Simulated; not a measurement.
Mg₂TiO₃: competing structures

Computed with an electronic-structure code, DFT PBE, scalar-relativistic, plane waves, PAW. Settings: cutoff 420 eV, Γ-centred meshes spaced at most about 0.3 Å⁻¹, and about 0.25 Å⁻¹ or finer for metals (2π included), Gaussian smearing. Spin is collinear in cells that carry moments; the others ran without spin or lost their moments.

Energies over the elements count from the elements' standard structures at the same level (O₂ as a molecule), with no fitted energy shifts.

All energies are static (0 K, no zero-point motion). Larger cells and other orderings weren't all tried, so the list isn't exhaustive. No dispersion correction is applied, so the spacing and binding between layers, chains or molecules are poorly described (P6/mmm at 27.3 Å³/atom), and this can change margins and order among such cells. In such compounds of Ti a zero gap at this level may well be an artefact, since no Hubbard U is applied. The magnetic state reached may not be the lowest.

Invented guesses were relaxed alike, and ends that match in structure, energy and magnetic state were merged. ΔE counts from the first row. Coordination counts O atoms around Mg and Ti (those within 1.25 times the shortest such distance or 1.15 times the sum of covalent radii; the shortest distance is added where it is long for a bond). The ends were matched against large subsets of the Crystallography Open Database and the Materials Project, so a missing match doesn't prove that a structure is unreported.

```csv
#,reached from,type and space group,atoms,Å³/atom,coordination,ΔE (meV/atom),gap on mesh (eV),moments,in databases
1,Ti2CuSb3 type (P-4m2),P-4m2 (No. 115),6,12.9,"Mg 5, Ti 4",0,0.00,"parallel, 0.8 μB",no match
2,Ho2AlFe3 type (R-3m),R-3m (No. 166),6,11.8,"Mg 3, Ti 6",278,0.00,none,no match
3,LaB2Ru3 type (P6/mmm),P6/mmm (No. 191),6,11.3,"Mg 6, Ti 12 from 3.0 Å",775,0.00,"parallel, 0.9 μB",no match
4,random cell,P6/mmm (No. 191),6,27.3,"Mg 2, Ti 2",1084,0.00,"parallel, 0.8 μB",no match
```

The lowest: Space group P-4m2 (No. 115), tetragonal, a = 2.888 Å, c = 9.256 Å. Mg has 4 O at 2.04 Å and 1 O at 2.20 Å; Ti has 4 O at 2.04 Å and 4 Ti at 2.89 Å; O on a site of symmetry 2mm has 4 Mg at 2.04 Å and 1 Mg at 2.20 Å; O on a site of symmetry -4m2 is surrounded by 4 Ti at 2.04 Å. Its energy over the elements is −2.28 eV/atom. A negative formation energy is needed for stability but isn't enough: competing phases decide. An observed structure of this formula, if there is one, may be missing.

```cif
data_structure
_symmetry_space_group_name_H-M 'P-4m2'
_symmetry_Int_Tables_number 115
_cell_length_a 2.8880
_cell_length_b 2.8880
_cell_length_c 9.2564
_cell_angle_alpha 90.000
_cell_angle_beta 90.000
_cell_angle_gamma 90.000
_cell_volume 77.20
loop_
_atom_site_label
_atom_site_type_symbol
_atom_site_symmetry_multiplicity
_atom_site_Wyckoff_symbol
_atom_site_fract_x
_atom_site_fract_y
_atom_site_fract_z
_atom_site_occupancy
Mg1 Mg 2 g 0.50000 0.00000 0.38324 1
Ti1 Ti 1 a 0.00000 0.00000 0.00000 1
O1 O 2 g 0.50000 0.00000 0.62062 1
O2 O 1 b 0.50000 0.50000 0.00000 1
```

The second: Space group R-3m (No. 166), trigonal, a = 5.510 Å, c = 8.105 Å. Mg has 3 O at 2.05 Å, 1 Ti at 2.64 Å, 1 Mg at 2.82 Å, 6 O at 3.09 Å, 3 Ti at 3.18 Å and 3 Mg at 3.18 Å; around Ti lie 6 O at 2.09 Å, 2 Mg at 2.64 Å and 6 Mg at 3.18 Å; around O lie 2 Mg at 2.05 Å and 2 Ti at 2.09 Å. Counting O atoms around Mg and Ti, the first has Mg 5, Ti 4 and the second has Mg 3, Ti 6. Shaken at random and relaxed again, row 2 came back. Cells without such a test can be saddle points.

```cif
data_structure
_symmetry_space_group_name_H-M 'R-3m:H'
_symmetry_Int_Tables_number 166
_cell_length_a 5.5102
_cell_length_b 5.5102
_cell_length_c 8.1051
_cell_angle_alpha 90.000
_cell_angle_beta 90.000
_cell_angle_gamma 120.000
_cell_volume 213.12
loop_
_atom_site_label
_atom_site_type_symbol
_atom_site_symmetry_multiplicity
_atom_site_Wyckoff_symbol
_atom_site_fract_x
_atom_site_fract_y
_atom_site_fract_z
_atom_site_occupancy
Mg1 Mg 6 c 0.33333 0.66667 0.99273 1
Ti1 Ti 3 a 0.00000 0.00000 0.00000 1
O1 O 9 d 0.83333 0.16667 0.16667 1
```

Some structure types and database cells were kept out of the candidates from the start, so a known form may be missing.
